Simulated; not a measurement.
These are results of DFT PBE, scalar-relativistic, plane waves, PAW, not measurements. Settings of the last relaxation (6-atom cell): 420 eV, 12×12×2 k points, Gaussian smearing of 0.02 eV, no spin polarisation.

The zero of energy is the elements' standard structures at the same level; no fitted shifts are applied.

**Question.** Give a relaxed trial structure of a hexagonal semiconductor made of Mo, S and W, with a gap near 1.3 eV, a formation energy near −0.86 eV/atom and a density near 5.2 g/cm³, in a cell of 6 atoms.

**Answer.** MoWS4, space group P-6m2 (No. 187). Mo has 6 S at 2.41 Å; W is surrounded by 6 S at 2.42 Å; S on its first site has 3 Mo at 2.41 Å; S on its second site has 3 W at 2.42 Å.

Space group P-6m2 (No. 187). a = 3.186 Å, b = 3.186 Å, c = 14.798 Å, α = 90.00°, β = 90.00°, γ = 120.00°
```
atom  site  symmetry       x       y       z
  Mo    1f      -6m2  0.6667  0.3333  0.5000
   W    1c      -6m2  0.3333  0.6667  0.0000
   S    2h       3m.  0.3333  0.6667  0.3944
   S    2i       3m.  0.6667  0.3333  0.8938
```

| Quantity | Value |
| --- | --- |
| Volume per atom | 21.7 Å³ |
| Density | 5.2 g/cm³ |
| Energy over the elements | −0.863 eV/atom |
| Gap on the 12×12×2 mesh of the 6-atom cell | 1.32 eV |

It was reached by relaxing an invented guess, and it needn't be the stable form of this composition. The answer needn't be unique; the calculation gave this one.

No dispersion correction is applied, so the spacing and binding between layers, chains or molecules are poorly described. Spin–orbit coupling, which can matter for W, is left out. Kohn–Sham gaps at this level usually fall short of measured ones. The reference form of S is held partly by dispersion forces, which this level lacks. Symmetry constrained the relaxation, so the result can be a saddle point.

Wall times with 6 atoms in the input, where recorded: PBE single point, 8.1 s; PBE cell relaxation (2 runs), 48 to 58 s each. They ran on one thread of Intel Xeon 6975P-C (Granite Rapids). Launch command: `dft run input.yaml --threads 1 --pin off --max-ram 2560MiB --backend cpu --events-out ev --progress --plain --runs-dir out`. Each time covers all that its run computed. The hosts were shared with other jobs. The program was a development build.
